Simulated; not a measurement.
## LuB2Ru3: reading a single point

```
Lu B Ru
1.0
     5.27338    0.00000    0.00000
    -0.01527    3.22401    0.00000
     0.00000    0.00000   17.17828
Lu B Ru
2 4 6
Direct
  0.95413 0.10587 0.05398
  0.40932 0.93408 0.31708
  0.44498 0.00444 0.12641
  0.94231 0.10153 0.39470
  0.96367 0.91549 0.22442
  0.38884 0.01239 0.49539
  0.66393 0.53456 0.18189
  0.21366 0.55717 0.43974
  0.16926 0.57411 0.17600
  0.66081 0.50582 0.44760
  0.46098 0.45746 0.05436
  0.87831 0.57830 0.31845
```

Level: PBE, no spin polarisation; 420 eV; 4×6×1 (shifted by 0.5, 0, 0 steps) mesh; fermi-dirac occupations (width 0.1 eV); the program, fixed geometry.

**Formation energy.** 0.33 eV an atom against the elements' usual phases (free molecules for gases, crystals otherwise, with no correction for O₂ or N₂), so at this geometry it isn't bound against them. Relaxing would lower it.
**Forces.** The largest is on B5: 6.65 eV/Å, components (-3.04, 5.80, 1.14). It makes 156° with the line to a nearest neighbour, Ru9 at 1.76 Å, pointing away from it.
**At the Fermi level.** It is a metal, with about 11 states/eV a cell as the mean within 0.25 eV of the Fermi level, mostly Ru d (75 %).

Origin: a slab in vacuum, so it need not be a known compound. Caveats: the exchange-correlation potential is rough where the density is thin; many states at the Fermi level without spin polarisation, so a magnetic state may lie lower; the k mesh is coarse if the cell is a metal; atoms or cell far from equilibrium; stress is the mean over slab and vacuum.

The run behind this (12 atoms in its input) needed 31 s on 2 threads (processor not recorded). The command was `dft run input.yaml --threads 2 --pin off --max-ram 2560MiB --backend cpu --events-out ev --progress --plain --runs-dir out`. The program was a development build.
